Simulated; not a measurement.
A free-standing Janus 1T monolayer of ZnBrI at its r2SCAN geometry, run in a PAW code at 4 levels of theory. No magnetic order and no zero-point or thermal motion; the cell was built from a prototype and may be hypothetical.

The LDA input:
```yaml
crystal:
  lattice:
    - [3.9304297614, 0.0, 0.0]
    - [-1.9652148807, 3.4038520212, 0.0]
    - [0.0, 0.0, 29.7531213376]
  atoms:
    - { symbol: Zn, position: [0.0, 0.0, 0.3050076846] }
    - { symbol: Br, position: [0.3333333333, 0.6666666667, 0.3528980485] }
    - { symbol: I, position: [0.6666666667, 0.3333333333, 0.2495620816] }
  periodic: [true, true, false]
kpoints:
  mp_grid: { grid: [12, 12, 1] }
  band_path:
    path:
      - [0.0, 0.0, 0.0]
      - [0.5, 0.0, 0.0]
      - [0.3333333333, 0.3333333333, 0.0]
      - [0.0, 0.5, 0.0]
    npoints: 1
hamiltonian:
  xc: lda
scf:
  occupations: { method: fixed }
  n_extra_bands: 4
output:
  forces: true
  stress: true
  eigenvalues: true
```

Main results, then, where recorded, the levels near the gap in eV from the Fermi energy (columns number the bands from 0), one row a point of the path (Γ, M, K, M):
```
Crystal: 3 atoms, lattice volume = 398.055 Å³
Symmetry: 6 space group operations
Space group: P3m1 (ITA 156)
```
```
Basis set: ecut = 420 eV, 7899 PW (Γ)
k-points: 19 of 144 (time reversal used)
SCF 1 converged in 8 iterations: F = -13297.600074 eV  dr2 = 1.18e-8
Free energy (F): -13297.600074 eV
Fermi energy:    -6.282140 eV
--- Forces (eV/Å), atoms counted from 1 ---
  atom   1  Zn      0.00000      0.00000    -0.03361
  atom   2  Br      0.00000      0.00000    -0.34670
  atom   3  I       0.00000      0.00000      0.37959
--- 2D stress c σ (N/m, compression-positive) ---
       -2.047949       0.000000       0.000000
        0.000000      -2.047949       0.000000
        0.000000       0.000000       0.000000
  P = ½ c Tr σ = -2.0479 N/m
```
```tsv
band_13	band_14	band_15	band_16	band_17	band_18	band_19	band_20
-1.362	-1.259	-1.259	0.000	0.000	2.407	4.460	5.719
-3.872	-2.201	-2.189	-0.970	-0.587	2.034	5.089	6.188
-3.303	-3.198	-2.813	-1.317	-0.940	2.885	5.984	6.734
-3.872	-2.201	-2.189	-0.970	-0.587	2.034	5.089	6.188
```

With LDA the valence top lies at Γ and the conduction bottom at M, 2.03 eV higher; the smallest vertical gap, at Γ, is 2.41 eV.

PBE+SOC. Against the first input these blocks differ (the band path and keys that only write files left aside):
```yaml
hamiltonian:
  xc: pbe
scf:
  occupations: { method: fixed }
  n_extra_bands: 8
magnetization:
  noncollinear: true
  spin_orbit: true
```

```
Basis set: ecut = 420 eV, 7899 PW (Γ)
k-points: 19 of 144 (time reversal used)
SCF 1 converged in 10 iterations: F = -13620.459144 eV  dr2 = 1.76e-8
Free energy (F): -13620.459144 eV
Fermi energy:    -5.689748 eV
--- Forces (eV/Å), atoms counted from 1 ---
  atom   1  Zn      0.00000      0.00000      0.01077
  atom   2  Br      0.00000      0.00000      0.15030
  atom   3  I       0.00000      0.00000    -0.16107
--- 2D stress c σ (N/m, compression-positive) ---
        0.730161       0.000000       0.000000
        0.000000       0.730161       0.000000
        0.000000       0.000000       0.000000
  P = ½ c Tr σ = 0.7302 N/m
```
```tsv
band_26	band_27	band_28	band_29	band_30	band_31	band_32	band_33	band_34	band_35	band_36	band_37	band_38	band_39	band_40	band_41
-2.031	-2.031	-1.618	-1.618	-1.462	-1.462	-0.687	-0.687	0.000	0.000	2.265	2.265	4.288	4.288	5.157	5.157
-4.256	-4.256	-2.723	-2.723	-2.381	-2.381	-1.491	-1.491	-0.813	-0.813	1.837	1.837	4.880	4.880	5.930	5.930
-3.785	-3.692	-3.599	-3.437	-3.224	-3.074	-1.817	-1.549	-1.283	-1.253	2.619	2.694	5.722	5.729	6.468	6.477
-4.256	-4.256	-2.723	-2.723	-2.381	-2.381	-1.491	-1.491	-0.813	-0.813	1.837	1.837	4.880	4.880	5.930	5.930
```

The PBE+SOC gap is indirect, 1.84 eV (Γ to M), below the direct gap of 2.27 eV at Γ. The mean in-plane stress at these positions is +0.73 N/m, compression counted positive.

Question: Another run on the same cell gave
```
Basis set: ecut = 500 eV, 10075 PW (Γ)
k-points: 19 of 144 (time reversal used)
SCF 1 converged in 8 iterations: F = -13648.765773 eV  dr2 = 7.22e-8
Free energy (F): -13648.765773 eV
Fermi energy:    -6.379526 eV
--- Forces (eV/Å), atoms counted from 1 ---
  atom   1  Zn      0.00000      0.00000    -0.00393
  atom   2  Br      0.00000      0.00000      0.00305
  atom   3  I       0.00000      0.00000      0.00108
--- 2D stress c σ (N/m, compression-positive) ---
       -0.022257       0.000000       0.000000
        0.000000      -0.022257       0.000000
        0.000000       0.000000       0.000000
  P = ½ c Tr σ = -0.0223 N/m
```
```tsv
band_13	band_14	band_15	band_16	band_17	band_18	band_19	band_20
-1.402	-1.345	-1.345	0.000	0.000	3.225	5.336	6.207
-3.918	-2.273	-2.239	-1.010	-0.609	2.636	5.869	6.867
-3.357	-3.238	-2.848	-1.357	-0.975	3.472	6.704	7.521
-3.918	-2.273	-2.239	-1.010	-0.609	2.636	5.869	6.867
```
Which level of theory and mesh gave it?

Answer: It is r2SCAN, on 12×12×1; the blocks that differ from the first input, but for the band path:
```yaml
hamiltonian:
  xc: r2scan
```
The r2SCAN gap is indirect, 2.64 eV (Γ to M), below the direct gap of 3.22 eV at Γ. The mean stress is close to zero (-0.02 N/m).

HSE06+SOC. Against the first input these blocks differ (the band path and keys that only write files left aside):
```yaml
kpoints:
  mp_grid: { grid: [6, 6, 1] }
hamiltonian:
  xc: hse06
scf:
  occupations: { method: fixed }
  n_extra_bands: 8
magnetization:
  noncollinear: true
  spin_orbit: true
output:
  eigenvalues: true
```

```
Basis set: ecut = 420 eV, 7899 PW (Γ)
k-points: 7 of 36 (time reversal used)
SCF 1 stopped early in 6 iterations: F = -13620.456202 eV  dr2 = 1.40e-4
Exchange kernel: α = 0.2500, screened, ω = 0.2079 Å⁻¹, Wigner–Seitz truncation, v(0) = 1046.7343 eV·Å³, q-mesh 6×6×1
SCF 2 stopped early in 8 iterations: F = -13620.329458 eV  dr2 = 1.76e-6
hybrid outer 1: dexx = +1.622e-2 eV, tail = 6.35e-5 eV
SCF 3 converged in 4 iterations: F = -13620.328934 eV  dr2 = 1.46e-8
hybrid outer 2: dexx = +1.247e-6 eV, tail = 6.00e-8 eV, Δε = 3.43e-3 eV
Free energy (F): -13620.328934 eV
Fermi energy:    -6.305400 eV
```
```tsv
band_26	band_27	band_28	band_29	band_30	band_31	band_32	band_33	band_34	band_35	band_36	band_37	band_38	band_39	band_40	band_41
-2.245	-2.245	-1.825	-1.825	-1.672	-1.672	-0.738	-0.738	0.000	0.000	3.308	3.308	5.257	5.257	5.903	5.903
-4.635	-4.635	-2.992	-2.992	-2.632	-2.632	-1.676	-1.676	-0.919	-0.919	2.821	2.821	5.841	5.841	6.839	6.839
-4.165	-4.087	-3.955	-3.794	-3.511	-3.332	-2.063	-1.751	-1.426	-1.395	3.680	3.755	6.724	6.732	7.515	7.521
-4.635	-4.635	-2.992	-2.992	-2.632	-2.632	-1.676	-1.676	-0.919	-0.919	2.821	2.821	5.841	5.841	6.839	6.839
```

HSE06+SOC gives an indirect gap of 2.82 eV, from Γ to M; the least direct gap is 3.31 eV at Γ.

Small level splittings and stresses of the hybrids carry the error of their coarser meshes.

Totals of different functionals, or with and without spin-orbit coupling, can't be compared.

Only the levels marked +SOC include spin-orbit coupling.

For some runs the program warns that the potential is rough where the density is thin, which bears on empty states near the vacuum.

Run times: 7 timed runs behind this (inputs of 3 atoms) needed 4.7 s to 9.2 min of wall time each (median 22 s), on 4 threads of Intel Xeon 6975P-C (Granite Rapids). Among them: LDA single point, 4.7 s; PBE band structure, 5.5 s; r2SCAN single point, 10 s; PBE relaxation, 22 s; r2SCAN relaxation, 25 s. Launch command: `dft run input.yaml --threads 4 --pin off --max-ram 5529MiB --backend cpu --events-out ev --progress --plain --runs-dir out`. The times give a sense of scale, and aren't a controlled comparison. The hosts were shared, so the times are rough. The program was a development build.
